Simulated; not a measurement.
# CdIn2Se4, relaxed, part 2 of 2

The start is CdIn2Se4, a structure type of another compound, with these elements put in. Where does it settle when we relax the atoms in a fixed cell, and what is it like there?

DFT, r2SCAN, no spin polarisation, plane waves, PAW. Relaxing the atoms in a fixed cell. Earlier steps stand in the parts before.

### Step 3. The output, continued

Output, continued:

```text
  E_vtau       = 103.929549  (kinetic-family band-sum trace: ∫τ·v_τ [+ j·A + Jᵃ·Aᵃ] dr)
  E_ewald      = -22874.839621
  E_core_change = -11.385520  (= ΣΔE_core)
  E_smearing   = -0.000000  (= −TS)
  E_closure    = -0.000000  (closes the sum)
  Σ components = -82818.702480   (vs F -82818.702480, Δ=0.00e0)
--- Forces (eV/Å), atoms counted from 1 ---
  atom   1  Cd     0.00000000    -0.00000000     0.00000000
  atom   2  Cd     0.00000000    -0.00000000     0.00000000
  atom   3  In    -0.00000000     0.00000000    -0.00000000
  atom   4  In    -0.00000000     0.00000000     0.00000000
  atom   5  In    -0.00000000     0.00000000     0.00000000
  atom   6  In    -0.00000000     0.00000000     0.00000000
  atom   7  Se     0.00546141     0.00546141     0.00546141
  atom   8  Se    -0.00546141     0.00546141     0.00546141
  atom   9  Se    -0.00546141    -0.00546141     0.00546141
  atom  10  Se     0.00546141    -0.00546141     0.00546141
  atom  11  Se     0.00546141    -0.00546141    -0.00546141
  atom  12  Se    -0.00546141    -0.00546141    -0.00546141
  atom  13  Se    -0.00546141     0.00546141    -0.00546141
  atom  14  Se     0.00546141     0.00546141    -0.00546141
  max |Σ_I F_I| component: 1.91e-17 eV/Å
--- Stress (GPa, compression-positive) ---
       -1.106676      -0.000000       0.000000
       -0.000000      -1.106676      -0.000000
        0.000000       0.000000      -1.106676
  P = ⅓ Tr σ = -1.1067 GPa (-11.067 kbar)
--- Band table (eV; the first three rows and the last of 8) ---
  k-point 0: bands = ["-97.5582", "-97.5581", "-57.7170", "-57.7170", "-57.7170", "-57.7170", "-57.7170", "-57.7170", "-40.2984", "-40.2982", "-40.2979", "-40.2979", "-40.2979", "-40.2978", "-40.2978", "-40.2978", "-40.2900", "-40.2900", "-40.2900", "-40.2900", "-40.2900", "-40.2900", "-40.2900", "-40.2899", "-40.2899", "-40.2899", "-40.2896", "-40.2896", "-40.2896", "-40.2896", "-40.2896", "-40.2896", "-40.2665", "-40.2665", "-40.2664", "-40.2664", "-40.2664", "-40.2664", "-40.2664", "-40.2664", "-40.2663", "-40.2663", "-40.2663", "-40.2662", "-40.2662", "-40.2661", "-40.2661", "-40.2661", "-7.7724", "-7.7724", "-7.7724", "-7.4546", "-7.4546", "-7.4429", "-7.4175", "-7.4175", "-7.4175", "-7.3583", "-7.3583", "-7.3583", "-7.3461", "-7.3461", "-7.3317", "-7.3317", "-7.3317", "-7.3057", "-7.3057", "-7.3057", "-6.3219", "-5.4806", "-5.3115", "-5.3115", "-5.3115", "-4.6346", "-4.6346", "-4.6346", "-0.9746", "-0.9746", "-0.9746", "-0.9668", "-0.9668", "-0.9587", "-0.9587", "-0.9587", "-0.9402", "-0.9402", "1.4495", "1.5568", "1.5568", "1.5568", "2.1562", "3.3312", "3.3312", "4.7731", "4.7731", "4.7731", "5.2512", "5.2512", "5.2512", "6.3985", "6.3985", "6.3985", "6.6244", "6.6244", "6.6244", "6.7098", "6.7098", "6.8322", "6.8322", "6.8322", "7.5832", "8.6155", "8.6155", "8.6155", "9.0877", "10.5825", "11.1727", "11.1727", "11.1727", "12.6638", "12.6638", "12.6638", "13.1845", "13.1845", "13.5593", "13.5593", "13.5593", "14.1285", "14.1285", "14.1285", "14.2905", "14.2905"]
  k-point 1: bands = ["-97.5581", "-97.5581", "-57.7170", "-57.7170", "-57.7170", "-57.7170", "-57.7170", "-57.7170", "-40.2983", "-40.2982", "-40.2979", "-40.2979", "-40.2979", "-40.2979", "-40.2978", "-40.2978", "-40.2900", "-40.2900", "-40.2900", "-40.2900", "-40.2900", "-40.2900", "-40.2900", "-40.2899", "-40.2899", "-40.2899", "-40.2896", "-40.2896", "-40.2896", "-40.2896", "-40.2896", "-40.2896", "-40.2665", "-40.2665", "-40.2664", "-40.2664", "-40.2664", "-40.2663", "-40.2663", "-40.2663", "-40.2663", "-40.2663", "-40.2663", "-40.2662", "-40.2662", "-40.2662", "-40.2661", "-40.2661", "-7.7709", "-7.7335", "-7.7335", "-7.4882", "-7.4882", "-7.4348", "-7.4348", "-7.4312", "-7.4176", "-7.3602", "-7.3554", "-7.3554", "-7.3465", "-7.3465", "-7.3405", "-7.3324", "-7.3324", "-7.3132", "-7.3132", "-7.3057", "-6.2326", "-5.5826", "-5.3542", "-5.2094", "-5.2094", "-4.7308", "-4.7308", "-4.6212", "-1.0407", "-0.9965", "-0.9798", "-0.9798", "-0.9786", "-0.9786", "-0.9500", "-0.9500", "-0.9419", "-0.9419", "1.6167", "1.6660", "1.6660", "1.9682", "2.4591", "3.5037", "3.5037", "4.3843", "4.6961", "4.6961", "5.1120", "5.1120", "5.1769", "5.3338", "5.7441", "6.2081", "6.2081", "6.2597", "6.2597", "6.6054", "6.6054", "6.6804", "6.8495", "6.8495", "8.7826", "9.0469", "9.0701", "9.0701", "9.7930", "10.7196", "11.5732", "11.7754", "11.7754", "12.3078", "12.6507", "12.6507", "13.1428", "13.1428", "13.6785", "13.6785", "13.9300", "14.0464", "14.2486", "14.2486", "15.1369", "15.1369"]
  k-point 2: bands = ["-97.5582", "-97.5581", "-57.7170", "-57.7170", "-57.7170", "-57.7170", "-57.7170", "-57.7170", "-40.2983", "-40.2982", "-40.2979", "-40.2979", "-40.2979", "-40.2979", "-40.2979", "-40.2979", "-40.2900", "-40.2900", "-40.2900", "-40.2900", "-40.2900", "-40.2900", "-40.2900", "-40.2900", "-40.2899", "-40.2899", "-40.2896", "-40.2896", "-40.2896", "-40.2896", "-40.2896", "-40.2896", "-40.2665", "-40.2665", "-40.2664", "-40.2664", "-40.2664", "-40.2664", "-40.2664", "-40.2663", "-40.2663", "-40.2663", "-40.2662", "-40.2662", "-40.2662", "-40.2662", "-40.2662", "-40.2662", "-7.7696", "-7.6623", "-7.6623", "-7.5707", "-7.5707", "-7.4365", "-7.4365", "-7.4176", "-7.4153", "-7.3667", "-7.3534", "-7.3534", "-7.3487", "-7.3399", "-7.3399", "-7.3363", "-7.3363", "-7.3219", "-7.3219", "-7.3057", "-6.0804", "-5.7742", "-5.3631", "-5.0046", "-5.0046", "-4.9301", "-4.9301", "-4.6143", "-1.0901", "-1.0356", "-0.9854", "-0.9854", "-0.9852", "-0.9852", "-0.9449", "-0.9449", "-0.9448", "-0.9448", "1.7877", "1.7935", "1.7935", "2.4305", "3.3888", "3.5760", "3.6375", "3.6375", "4.1863", "4.7315", "4.7315", "5.0046", "5.0046", "5.0640", "5.4358", "5.8233", "5.8233", "5.9457", "5.9457", "6.5126", "6.5951", "6.5951", "6.8742", "6.8742", "9.4404", "9.6191", "9.6191", "9.7036", "10.0779", "10.5616", "11.5736", "11.5736", "12.2409", "13.0175", "13.1801", "13.1801", "13.6809", "13.6809", "13.6965", "14.2769", "14.2769", "14.3920", "14.5692", "14.6589", "14.6589", "14.9416"]
  k-point 7: bands = ["-97.5581", "-97.5581", "-57.7170", "-57.7170", "-57.7170", "-57.7170", "-57.7170", "-57.7170", "-40.2982", "-40.2982", "-40.2979", "-40.2979", "-40.2979", "-40.2979", "-40.2979", "-40.2979", "-40.2900", "-40.2900", "-40.2900", "-40.2900", "-40.2900", "-40.2900", "-40.2900", "-40.2900", "-40.2899", "-40.2899", "-40.2896", "-40.2896", "-40.2896", "-40.2896", "-40.2896", "-40.2896", "-40.2664", "-40.2664", "-40.2664", "-40.2664", "-40.2664", "-40.2664", "-40.2663", "-40.2663", "-40.2663", "-40.2663", "-40.2663", "-40.2663", "-40.2662", "-40.2662", "-40.2662", "-40.2662", "-7.6945", "-7.6945", "-7.6167", "-7.6167", "-7.5348", "-7.5348", "-7.4269", "-7.4269", "-7.3894", "-7.3894", "-7.3524", "-7.3524", "-7.3429", "-7.3429", "-7.3409", "-7.3409", "-7.3278", "-7.3278", "-7.3191", "-7.3191", "-5.8789", "-5.8789", "-5.2919", "-5.2919", "-4.9313", "-4.9313", "-4.7573", "-4.7573", "-1.0980", "-1.0980", "-0.9841", "-0.9841", "-0.9732", "-0.9732", "-0.9504", "-0.9504", "-0.9487", "-0.9487", "1.8107", "1.8107", "2.5508", "2.5508", "3.5190", "3.5190", "3.8377", "3.8377", "4.1803", "4.1803", "4.3546", "4.3546", "5.2026", "5.2026", "5.5138", "5.5138", "5.8346", "5.8346", "6.0272", "6.0272", "6.2045", "6.2045", "6.7035", "6.7035", "10.0508", "10.0508", "10.0865", "10.0865", "11.2319", "11.2319", "12.2299", "12.2299", "12.7483", "12.7483", "13.2605", "13.2605", "13.3454", "13.3454", "13.6684", "13.6684", "13.8195", "13.8195", "14.0443", "14.0443", "14.8140", "14.8140"]
--- Relaxed structure (4 steps of the walk, 4 accepted, 0 SCFs on fresh bases) ---
  F+E_penalty+E_count = -82818.70247965 eV   max|allowed force component| = 5.474e-3 eV/Å
  atoms:
    - { symbol: Cd, position: [4.305038367794941e-20, -6.888061388472534e-19, 8.610076735591043e-20] }
    - { symbol: Cd, position: [0.25000000000000006, 0.25000000000000006, 0.25000000000000006] }
    - { symbol: In, position: [0.6250000000000001, 0.6250000000000001, 0.6250000000000001] }
    - { symbol: In, position: [0.125, 0.6250000000000001, 0.6250000000000002] }
    - { symbol: In, position: [0.6250000000000001, 0.6250000000000001, 0.125] }
    - { symbol: In, position: [0.6250000000000001, 0.125, 0.6250000000000002] }
    - { symbol: Se, position: [0.3843945441382768, 0.3843945441382768, 0.3843945441382768] }
    - { symbol: Se, position: [0.40318363241483035, 0.8656054558617232, 0.8656054558617232] }
    - { symbol: Se, position: [0.3843945441382768, 0.3843945441382768, 0.8468163675851701] }
    - { symbol: Se, position: [0.8656054558617232, 0.40318363241483035, 0.8656054558617232] }
    - { symbol: Se, position: [0.84681636758517, 0.3843945441382769, 0.384394544138277] }
    - { symbol: Se, position: [0.8656054558617232, 0.8656054558617232, 0.8656054558617232] }
    - { symbol: Se, position: [0.3843945441382768, 0.8468163675851701, 0.3843945441382768] }
    - { symbol: Se, position: [0.8656054558617232, 0.8656054558617232, 0.40318363241483035] }
--- Löwdin populations: 14 sites ---
  site symbol       q [e]
     0     Cd     18.7370
     1     Cd     18.7370
     2     In     12.5179
     3     In     12.5179
     4     In     12.5179
     5     In     12.5179
     6     Se     16.4829
     7     Se     16.4829
     8     Se     16.4829
     9     Se     16.4829
    10     Se     16.4829
    11     Se     16.4829
    12     Se     16.4829
    13     Se     16.4829
  spilling = 0.002686 (of n_electrons = 220.000000)
--- Bader charges: 14 sites ---
  site symbol  charge [e]  shift [e]
     0     Cd      0.8438     0.0022
     1     Cd      0.8438     0.0022
     2     In      1.2714     0.0017
     3     In      1.2714     0.0017
     4     In      1.2714     0.0017
     5     In      1.2714     0.0017
     6     Se     -0.8467     0.0014
     7     Se     -0.8467     0.0014
     8     Se     -0.8466     0.0014
     9     Se     -0.8467     0.0014
    10     Se     -0.8466     0.0014
    11     Se     -0.8467     0.0014
    12     Se     -0.8467     0.0014
    13     Se     -0.8467     0.0014
  estimated error of the sums over rays = 5.7e-4 e
```

Run time: 2.9 min. Hardware: 2 threads of Arm Neoverse V2, shared host; peak memory 2.1 GiB.

Step by step:

```csv
step,energy from step 1 (eV/cell),largest force component (eV/Å)
1,0.0000,0.7070
2,-0.0190,0.7095
3,-0.4739,0.1129
4,-0.4861,0.0055
```

Step 1 is the start.

The largest move, 0.10 Å, is shared by several atoms, Se9 among them.

### Step 4. States by energy

States per cell by energy window, from dos.tsv and pdos.tsv (tetrahedra; eV from the Fermi level):

```csv
from,to,total,Cd d,In s,In p,Se p
-9.0,-8.0,20.00,19.18,0.06,0.09,0.48
-8.0,-7.0,0.00,0.00,0.00,0.00,0.00
-7.0,-6.0,0.00,0.00,0.00,0.00,0.00
-6.0,-5.0,6.23,0.09,2.38,0.02,3.22
-5.0,-4.0,3.53,0.08,0.55,0.20,2.05
-4.0,-3.0,7.29,0.07,0.18,1.39,5.06
-3.0,-2.0,9.43,0.08,0.16,1.43,7.22
-2.0,-1.0,12.12,0.11,0.06,0.92,10.54
-1.0,0.0,9.44,0.07,0.01,0.19,8.93
0.0,1.0,0.02,0.00,0.01,0.00,0.00
1.0,2.0,1.06,0.00,0.41,0.02,0.40
2.0,3.0,7.41,0.01,2.94,0.23,3.04
3.0,4.0,3.51,0.00,0.22,0.66,0.83
```

On the mesh the valence top lies at -0.35 eV and the conduction bottom at 0.30 eV on this scale.

### Step 5. Charges

By element, from the tables in the log (a charge is positive for electrons lost): Löwdin charges also hold the electrons that the projection spills.

```csv
element,atoms,Bader charge (e),Bader volume (Å³),Löwdin charge (e)
Cd,2,+0.84,23.6,+1.26
In,4,+1.27,17.1,+0.48
Se,8,-0.85,33.2,-0.48
```

The Löwdin projection spills 0.3 % of the electrons and depends on the orbitals chosen; where it disagrees with Bader's partition, neither is an observable.

### Step 6. Maps of the fields

Maps in the plane spanned by b and c at height 0.384 along a (axes of the input's cell), one cell: b runs left to right (25 points from zero), c bottom to top (25 points), 60° apart. Near the nuclei they are pseudo-fields.

Valence density. Ten steps from '0' (0.02 e/Å³) to '9' (40.50 e/Å³), finer at the low end (step k begins (100^(k/10) - 1)/99 of the way up):
```
0000001222110000001234210
0000001255321000001257631
1000001369741000001258962
1100001259963100000126874
2100000125873110000012553
1100000012343110000001222
1000000001122110000000111
0000000000011100000000000
0000000000000000000000000
0000000000000000000000000
0000000110000000001110000
0000001111100000011111000
0000001233210000012333110
0000001367521000012476421
0000001269952100001389731
1000001147973100001259952
1100000124663110000125652
1101111011232110000012322
1001221101111100000001111
0001222100000000000000000
0000122100000000000000000
0000011100000000000000000
0000000000000000000000000
0000000110000000000111000
0000001111000000001121100
```

ELF. Ten even steps from '0' (0.01) to '9' (0.81):
```
5100589999986200379999998
8400489987999610279974599
9720279962489840059982159
9941159972159972027996249
9962027997359984114899879
9972113799889985111589999
9862111368999974111147999
7631111124788752111112577
3210011100234421011110023
0000135531001110124542000
0000368886310001257887410
0001489999852001479999862
2001589999986201489999996
6100489964798510389855898
8310269961179830279831499
9511138993149961048972279
9511113899669983026997689
9511221389999985113799999
8512332138999985111379999
7411343213688863111125788
4211233211245431011101245
1101112111001100012221000
0000111111100000136764200
0001245555310000268999741
1001478999862000379999985
```

Atoms within 0.2 Å of the plane, in fractions of b and c: Se at (0.38, 0.38), Se at (0.87, 0.87), Se at (0.38, 0.85), Se at (0.85, 0.38).

Scans along the contacts give these minima of the density:

```csv
contact,length (Å),minimum at (fraction),density (e/Å³),ELF
In3–Se8,2.774,0.47,0.311,0.38
```

```
fraction  In3–Se8
     0.2     4.03
     0.3     1.06
     0.4    0.367
     0.5    0.325
     0.6    0.506
     0.7    0.959
     0.8     4.15
```

(Smooth valence density in e/Å³ at fractions of each contact.)

### Step 7. Summary of results

What follows sums up all 2 parts.

```
                            quantity                           value
                               moves                               3
                       energy gained                   34.7 meV/atom
                        largest move                     0.10 Å (Se)
space group (0.01 Å), before / after                   Fd-3m / Fd-3m
     pressure left in the fixed cell                        -1.1 GPa
                          gap (mesh)               0.65 eV, indirect
                    least direct gap                         0.75 eV
                       Bader charges  Cd +0.84, In +1.27, Se -0.85 e
```

**Reading.** In the fixed cell the largest move of an atom is 0.10 Å; the energy fell by 34.7 meV per atom. The run held to 48 symmetry operations, so a lower structure without them is not ruled out. There is a gap of 0.65 eV, with the least direct gap at 0.75 eV; within 0.7 eV of the edges the states project mainly on Se p (95 %) below and In s (36 %), Cd s (26 %) and Se s (19 %) above. Gaps from semilocal functionals tend to lie below the measured ones. By Bader's partition In gives up most (+1.27 e) and Se takes most (-0.85 e).

Keep in mind: the SCF threshold is loose for a stress.
